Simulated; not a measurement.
# Ca: pressure and energy change per atom against volume scale

Results calculated with an electronic-structure code, not measured. Plane-wave DFT, scalar-relativistic PAW made under PBE with cores redone for the functional, no dispersion; the given relaxed cell is scaled uniformly, energy at zero smearing counts from the unscaled cell, pressure at the given Fermi-Dirac smearing is positive in compression.

The cell before it is scaled or strained (space group P6_3/mmc, No. 194):
```
Ca
1.0
      3.9060     0.0000     0.0000
     -1.9530     3.3827     0.0000
      0.0000     0.0000     6.4215
Ca
2
Direct
  0.33333 0.66667 0.25000
  0.66667 0.33333 0.75000
```

Settings of every row: spin polarised no; functional PBE; wave cutoff 420 eV; smearing width 0.1 eV; k mesh 11x11x6.

Atom starting moment: 0 on all atoms.

Limits: the cell comes from a prototype or a list of computed structures and needn't be the stable phase.

```csv
row,volume scale,V (Å³/atom),pressure (GPa),energy change per atom (meV)
1,0.88,37.332,2.74,39.45
2,0.92,39.029,1.67,16.43
3,0.96,40.726,?,?
4,1.04,44.12,-0.63,3.55
5,1.08,45.817,-1.16,13.31
6,1.12,47.514,-1.62,28.27
```

Question: what pressure and energy change per atom should row 3 give?

Worked fit of pressure. Take u = (V_r/V)^(2/3) − 1 with V_r = 44.12 Å³ an atom, which is twice the finite (Eulerian) strain; such expansions in the strain, on which the Birch-Murnaghan equation of state is built, carry the rest volume and the bulk modulus. The shown rows have u = 0.11781, 0.08517, 0, -0.02485, -0.04821. Least squares give pressure = −0.628 + 22.86 × u + 48.53 × u² GPa; a straight line predicts inner rows, each left out in turn, worse (root mean square 0.14 against 0.0061 GPa). The rows lie off it by 0.00, 0.00, 0.00, 0.01, 0.00. The pressure vanishes at u = 0.0260, or V = 42.45 Å³ an atom, and there the bulk modulus at fixed shape and fractions is B = −V dP/dV = (2/3)(1 + u) dP/du = 17.4 GPa. Letting shape and atoms relax would as a rule lower it, by much in layered, chain or molecular crystals. The withheld row has u = 0.05481, so the fit gives −0.628 + 22.86 × (0.05481) + 48.53 × (0.05481)² = 0.77 GPa.

The calculation gave 0.77 GPa. The fit meets it to the printed digit.

Worked fit of energy change per atom. Take u = (V_r/V)^(2/3) − 1 with V_r = 44.12 Å³ an atom, which is twice the finite (Eulerian) strain; such expansions in the strain, on which the Birch-Murnaghan equation of state is built, carry the rest volume and the bulk modulus. The shown rows have u = 0.11781, 0.08517, 0, -0.02485, -0.04821. Least squares give energy change per atom = 3.714 − 270.363 × u + 4883.36 × u² meV; a straight line predicts inner rows, each left out in turn, worse (root mean square 14 against 0.44 meV). The rows lie off it by -0.19, 0.32, -0.16, -0.14, 0.17 (root mean square 0.21 meV). The withheld row has u = 0.05481, so the fit gives 3.714 − 270.363 × (0.05481) + 4883.36 × (0.05481)² = 3.57 meV.

The calculation gave 3.82 meV. The fit lies 0.25 meV (6.5 % of the value, 0.7 % of the column's range) below it; its largest miss of a shown row is 0.32 meV.

Time and hardware: 7 timed runs behind this (PBE equation of state; inputs of 2 atoms) took 3.1 to 6.7 s of wall time each (median 5 s), on one thread of Intel Xeon Platinum 8259CL (Skylake/Cascade Lake). Launch command: `dft run input.yaml --threads 1 --pin off --max-ram 3584MiB --backend cpu --events-out ev --progress --plain --runs-dir out`. The hosts were shared, so the times are rough. The program was a development build.
